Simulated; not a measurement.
# Structure search: one MgF2 candidate

Computed with DFT PBE, scalar-relativistic, plane waves, PAW. Cutoff 420 eV, Gaussian smearing, Γ-centred meshes. Cell and atoms relax on a converged mesh. The steps can't lower the symmetry of their start. No spin polarisation.

A trial structure of MgF2 was built thus: 3-, 6-connected net, the two elements on its two kinds of vertex (Pbcn, No. 60). Lengths were set from tabulated atomic sizes, so they are only a guess.

```cif
data_structure
_symmetry_space_group_name_H-M 'P 1'
_symmetry_Int_Tables_number 1
_cell_length_a 4.6390
_cell_length_b 5.7138
_cell_length_c 5.0892
_cell_angle_alpha 90.000
_cell_angle_beta 90.000
_cell_angle_gamma 90.000
_cell_volume 134.90
loop_
_atom_site_label
_atom_site_type_symbol
_atom_site_fract_x
_atom_site_fract_y
_atom_site_fract_z
_atom_site_occupancy
Mg1 Mg 0.00000 0.65220 0.75000 1
Mg2 Mg 0.50000 0.84780 0.25000 1
Mg3 Mg 0.00000 0.34780 0.25000 1
Mg4 Mg 0.50000 0.15220 0.75000 1
F1 F 0.73360 0.12450 0.41860 1
F2 F 0.76640 0.37550 0.91860 1
F3 F 0.23360 0.37550 0.58140 1
F4 F 0.26640 0.12450 0.08140 1
F5 F 0.26640 0.87550 0.58140 1
F6 F 0.23360 0.62450 0.08140 1
F7 F 0.76640 0.62450 0.41860 1
F8 F 0.73360 0.87550 0.91860 1
```

Energies over the elements count from the elements' standard structures at the same level (F₂ as a molecule), with no fitted energy shifts.

Question: What does it relax into?

Answer: The symmetry stays Pbcn (No. 60). The volume per atom stays near 11.2 Å³. The shortest distance goes from 1.97 Å (Mg–F) to 2.00 Å (Mg–F). Conventional cell: a = 4.662 Å, b = 5.644 Å, c = 5.123 Å. Mg is surrounded by 6 F at 2.00–2.06 Å; around F lie 3 Mg at 2.00–2.06 Å.

```
CELL_PARAMETERS angstrom
4.66203 0.00000 0.00000
0.00000 5.64410 0.00000
0.00000 0.00000 5.12289
ATOMIC_POSITIONS crystal
Mg 0.00000 0.65698 0.75000
Mg 0.50000 0.84302 0.25000
Mg 0.00000 0.34302 0.25000
Mg 0.50000 0.15698 0.75000
F 0.72819 0.11610 0.41764
F 0.77181 0.38390 0.91764
F 0.22819 0.38390 0.58236
F 0.27181 0.11610 0.08236
F 0.27181 0.88390 0.58236
F 0.22819 0.61610 0.08236
F 0.77181 0.61610 0.41764
F 0.72819 0.88390 0.91764
```

Question: How does it come out in energy, and is it a metal?

Answer: The formation energy is −3.513 eV/atom and the gap on the 6×4×6 mesh of the 12-atom cell is 7.02 eV.

Whether it is stable depends on the other phases of the system, which aren't compared here.

The last run used Gaussian smearing of 0.02 eV. Kohn–Sham gaps at this level usually fall short of measured ones. A later test with randomly moved atoms came back to the same energy, though modes that don't fit the test's cell weren't probed. In all, the 2 runs took 3.4 min on 1 thread of Arm Neoverse V1, on a shared host.
